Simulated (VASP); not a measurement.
# SnO: Mössbauer parameters, by functional and GGA

SnO, Cmce (no. 64), 8 atoms in the cell.

| Functional | GGA | LASPH | Quadrupole splitting of Sn (mm/s) |
|---|---|---|---|
| LDA | CA | T | 1.291 |
| PBE | PE | T | 1.311 |
| PBEsol | PS | T | 1.275 |
| RPBE | RP | T | 1.339 |
| r2SCAN | default | T | 1.484 |
| SCAN | default | T | 1.459 |
| TPSS | default | T | 1.386 |
| PBE | PE | F | 1.313 |

## Input of the first row

INCAR:
```
GGA = CA
PREC = Accurate
ENCUT = 600
EDIFF = 1E-7
LREAL = F
LASPH = T
ALGO = Normal
NELM = 120
LWAVE = F
LCHARG = F
ISMEAR = 0
SIGMA = 0.02
KPAR = 4
LEFG = T
QUAD_EFG = -132 -25.58
```

KPOINTS:
```
k-points
0
Gamma
  6 6 3
```

POSCAR:
```
SnO
1.0
    2.7369120000     -2.7377960000      0.0000000000
    2.7369120000      2.7377960000      0.0000000000
    0.0000000000      0.0000000000     10.2219600000
Sn O
4 4
Direct
    0.2365470000      0.7634530000      0.6361420000
    0.7634530000      0.2365470000      0.3638580000
    0.2634530000      0.7365470000      0.1361420000
    0.7365470000      0.2634530000      0.8638580000
    0.7619440000      0.7380560000      0.2500000000
    0.2380560000      0.2619440000      0.7500000000
    0.7380560000      0.7619440000      0.7500000000
    0.2619440000      0.2380560000      0.2500000000
```

Commands:
```
cat potpaw_LDA.64/Sn_d/POTCAR potpaw_LDA.64/O/POTCAR > POTCAR
mpirun -np 4 vasp_std > vasp.out
```

Changes of the last row against the first:
```
- GGA = CA
- LASPH = True
+ GGA = PE
+ LASPH = False
- cat potpaw_LDA.64/Sn_d/POTCAR potpaw_LDA.64/O/POTCAR > POTCAR
+ cat potpaw_PBE.64/Sn_d/POTCAR potpaw_PBE.64/O/POTCAR > POTCAR
```

VASP 6.6.1 took 169 s on 4 cores (AMD EPYC 7571), a shared host.
